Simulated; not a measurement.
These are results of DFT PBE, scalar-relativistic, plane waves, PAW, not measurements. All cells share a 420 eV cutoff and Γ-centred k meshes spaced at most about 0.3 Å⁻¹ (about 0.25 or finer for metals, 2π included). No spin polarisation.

These are static total energies at zero pressure.

**Question.** Order these relaxed structures of Cd2SbO2 by energy, lowest first, with the energy over the lowest of them.
A. Space group I4/mmm (No. 139), tetragonal, a = 3.336 Å, c = 15.222 Å. Cd is surrounded by 5 O at 2.36–2.46 Å; Sb has 2 O at 2.57 Å; around O lie 5 Cd at 2.36–2.46 Å and 1 Sb at 2.57 Å.
B. Space group Pm (No. 6), monoclinic, a = 4.560 Å, b = 4.442 Å, c = 9.106 Å, β = 94.3°. Cd on its first site is surrounded by 5 O at 2.27–2.39 Å; around Cd on its second site lie 3 O at 2.24–2.28 Å and 2 O at 2.44–2.45 Å; Sb on its first site is surrounded by 1 Cd at 2.90 Å, 2 Sb at 2.94 Å and 1 O at 2.96 Å; around O on its first site lie 1 Sb at 2.08 Å and 4 Cd at 2.39–2.45 Å; 6 more sites not described.
C. Space group Immm (No. 71), orthorhombic, a = 3.422 Å, b = 5.146 Å, c = 9.550 Å. Cd is surrounded by 2 O at 2.38 Å, 2 O at 2.59 Å and 1 Cd at 2.83 Å; around Sb lie 4 O at 2.41 Å; O is surrounded by 2 Cd at 2.38 Å, 2 Sb at 2.41 Å and 2 Cd at 2.59 Å.
D. Space group P4mm (No. 99), tetragonal, a = 3.170 Å, c = 8.959 Å. Around Cd on its first site lie 1 O at 2.21 Å and 4 O at 2.36 Å; Cd on its second site has 4 O at 2.35 Å and 1 Sb at 3.09 Å; Sb has 1 O at 2.20 Å and 1 Cd at 3.09 Å; O on its first site is surrounded by 1 Sb at 2.20 Å and 4 Cd at 2.36 Å; 1 more site not described.

**Answer.** B (0 meV/atom), D (22 meV/atom), A (71 meV/atom), C (164 meV/atom). B holds Sb–Sb chains (shortest 2.94 Å) (bonds between like non-metal atoms; other contacts aren't counted). Origin: A, C and D, invented; B, invented, then shaken at random and relaxed again.

For metals, differences of a few meV/atom aren't resolved. Spin–orbit coupling, which can matter for Sb, is left out. In P4mm, I4/mmm, Immm an odd number of electrons in the primitive cell allows no gap without spin; a larger cell or a magnetic state could open one. Cells relaxed within their symmetry can be saddle points. Some structure types and database cells were kept out of the candidates from the start, so a known form may be missing.
